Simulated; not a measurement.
Computed with DFT PBE, scalar-relativistic, plane waves, PAW. All cells share a 420 eV cutoff and Γ-centred k meshes spaced at most about 0.3 Å⁻¹ (2π included). No spin polarisation.

These are static total energies at zero pressure.

Two relaxed structures of Mg2Zn3S5:

A.

Space group I-4m2 (No. 119). a = 3.916 Å, b = 3.916 Å, c = 27.799 Å, α = 90.00°, β = 90.00°, γ = 90.00°
```tsv
atom	site	symmetry	x	y	z
Mg	4e	2mm.	0.5000	0.5000	0.1010
Zn	4e	2mm.	0.0000	0.0000	0.2020
Zn	2a	-4m2	0.0000	0.0000	0.0000
S	2d	-4m2	0.5000	0.0000	0.2500
S	4f	2mm.	0.0000	0.5000	0.3460
S	4f	2mm.	0.5000	0.0000	0.4519
```

B.

Space group R-3m:H (No. 166). a = 3.650 Å, b = 3.650 Å, c = 44.584 Å, α = 90.00°, β = 90.00°, γ = 120.00°
```
atom  site  symmetry       x       y       z
  Mg    6c        3m  0.3333  0.6667  0.0669
  Zn    3a       -3m  0.0000  0.0000  0.0000
  Zn    6c        3m  0.6667  0.3333  0.1338
   S    6c        3m  0.6667  0.3333  0.0325
   S    6c        3m  0.0000  0.0000  0.1013
   S    3b       -3m  0.3333  0.6667  0.1667
```

Task: Which form is favoured at zero pressure, and by what margin per atom?

Result: A is lower, by 188 meV/atom. A has Mg and Zn ordered on zinc blende sites, space group I-4m2 (No. 119), 21.3 Å³/atom and a gap of 2.43 eV on its mesh; B has Mg and Zn ordered on rock salt sites, space group R-3m (No. 166), 17.1 Å³/atom and a gap of 0.79 eV. Counting S atoms around Mg and Zn (those within 1.25 times the shortest such distance or 1.15 times the sum of covalent radii, 1.27 where that leaves under three), A has Mg 4, Zn 4 and B has Mg 6, Zn 6. The lower one is the more open, so pressure narrows the difference. In A, around Mg lie 4 S at 2.45 Å; Zn on a site of symmetry 2mm is surrounded by 4 S at 2.37 Å; S on a site of symmetry -4m2 has 4 Zn at 2.37 Å; 3 more sites not described. In B, Mg is surrounded by 6 S at 2.61 Å; around Zn on a site of symmetry -3m lie 6 S at 2.56 Å; S on a site of symmetry 3m is surrounded by 3 Zn at 2.56 Å and 3 Mg at 2.61 Å; 3 more sites not described. Both come from invented guesses. Shaken at random and relaxed again, A came back.

Kohn–Sham gaps at this level usually fall short of measured ones. Cells without such a test can be saddle points.
